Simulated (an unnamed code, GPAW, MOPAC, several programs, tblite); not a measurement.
**What each method gives for TlF (honeycomb monolayer)**

A free-standing honeycomb monolayer of TlF, relaxed with r2SCAN in the unnamed code, was computed with several methods. In-plane lattice: a = 3.898 Å, b = 3.898 Å, γ = 120.0°; thickness between the outer nuclei 0.98 Å. Around Tl lie 3 F at 2.46 Å; around F lie 3 Tl at 2.46 Å. The cell comes from a prototype generator: it can be a known phase or a hypothetical one. Spin polarisation is off.

```cif
data_structure
_symmetry_space_group_name_H-M 'P 1'
_symmetry_Int_Tables_number 1
_cell_length_a 3.8985
_cell_length_b 3.8985
_cell_length_c 24.6000
_cell_angle_alpha 90.000
_cell_angle_beta 90.000
_cell_angle_gamma 120.000
_cell_volume 323.78
loop_
_atom_site_label
_atom_site_type_symbol
_atom_site_fract_x
_atom_site_fract_y
_atom_site_fract_z
_atom_site_occupancy
Tl1 Tl 0.33333 0.66667 0.31339 1
F1 F 0.66667 0.33333 0.35327 1
```
The sheet repeats along a and b alone.

Gaps and times are for a single point on this cell. Times are rough, from shared hosts (Arm Neoverse V1), and each method has its own mesh and cell size. PM6 (MOPAC), PM7 (MOPAC), GFN1-xTB (tblite), GFN2-xTB (tblite) treat a cluster of cells at its zone centre, which samples few k points: where these miss a band edge, the gap comes out too large for that reason alone. Gaps from k meshes are read at a limited set of points (mesh, symmetry points, PBE's band edges), so each method's own least gap may be somewhat smaller. xTB and the PM methods were fitted mostly to molecules, and can miss a solid's gap by electronvolts. Minimal bases can be far off for gaps. GLLB-SC's gap includes the derivative discontinuity. d marks a direct gap, i an indirect one (no mark: not told apart).

```tsv
method	kind	gap (eV)	atoms computed	processor time
PM7 (MOPAC)	semi-empirical	9.59	18	-
GFN1-xTB (tblite)	tight binding	3.15	18	-
GFN2-xTB (tblite)	tight binding	6.90	18	-
PM6 (MOPAC)	semi-empirical	4.49	18	-
light PBE (260 eV and a coarse mesh)	light plane-wave	3.13 i	2	2.9 s
PBE/single zeta (GPAW)	small basis	2.73 i	2	-
PBE	semilocal	3.11 i	2	11 s
GLLB-SC (GPAW)	model potential	6.11	2	-
r2SCAN	semilocal	3.63 i	2	37 s
```

Against r2SCAN (3.63 eV) and with closed or daggered gaps left aside, the nearest gap at the points sampled is that of GFN1-xTB (tblite) (-0.48 eV) and the farthest that of PM7 (MOPAC) (+5.96 eV). r2SCAN is only a yardstick of convenience: semilocal gaps usually lie below measured ones, which GLLB-SC and hybrids aim to mend.

Spin-orbit coupling is left out; in compounds of Pb, Bi, Tl or Hg it can lower a gap by up to about 1 eV, split its edges or invert the bands.
